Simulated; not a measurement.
CsCl (rocksalt), relaxed with r2SCAN, was run in a PAW code under altered settings. All numbers are computed, without spin polarisation but where a row says otherwise.

```yaml
crystal:
  lattice:
    - [0.00000, 3.50229, 3.50229]
    - [3.50229, 0.00000, 3.50229]
    - [3.50229, 3.50229, 0.00000]
  atoms:
    - { symbol: Cs, position: [0.00000, 0.00000, 0.00000] }
    - { symbol: Cl, position: [0.50000, 0.50000, 0.50000] }
```

The base run's other keys:
```yaml
kpoints:
  mp_grid: { grid: [4, 4, 4] }
hamiltonian:
  xc: hse06
scf:
  occupations: { method: fixed }
  n_extra_bands: 4
```

It takes 10 iterations with 1687 plane waves at 420 eV and 8 k points, and leaves a mean stress of +0.21 GPa. The gap over this mesh is 6.170 eV.

Outcomes, with energy and stress as changes against the base:
```tsv
setting	outcome	ΔF (meV/atom)	Δ mean stress (GPa)	gap on the mesh (eV)	iterations
scf.exx.q_mesh: [3, 3, 3]	refused	–	–	–	–
PBE hybrid, exx coeff 1.5, omega 0.1 1/Å	refused	–	–	–	–
PBE hybrid, exx coeff 1.0, omega 0.2078 1/Å	converged	–	-0.6	10.065	16
scf.exx.ecutfock_ratio: 4	converged	0.0	0.0	6.170	10
basis.xc_grid: 1	converged	0.0	0.0	6.170	10
```
A dash marks a value that wasn't obtained or can't be compared. Stress is positive in compression.

- scf.exx.q_mesh: [3, 3, 3]. It is rejected at once. Error: invalid value for `scf.exx.q_mesh`: must divide elementwise kpoints.mp_grid.grid
- PBE hybrid, exx coeff 1.5, omega 0.1 1/Å. The input is refused before any iteration. Error: invalid value for `hamiltonian.xc.exx.coeff`: must be finite and in (0, 1]; got 1.5
- PBE hybrid, exx coeff 1.0, omega 0.2078 1/Å. That is 100 % exact exchange, screened with ω = 0.2078 1/Å, against HSE06's 25 % screened at 0.208 1/Å. The mean stress moves by -0.6 GPa and the gap on the mesh by +3.895 eV (to 10.065). Totals of different functionals aren't comparable.

Within 1 meV an atom, 0.1 GPa and 0.005 eV of the base stay: scf.exx.ecutfock_ratio: 4; basis.xc_grid: 1.

Spin-orbit coupling is left out.

The stress of a hybrid is loosely converged in these runs.

The meshes of the hybrids are coarse, so their gaps aren't converged to the digits shown.
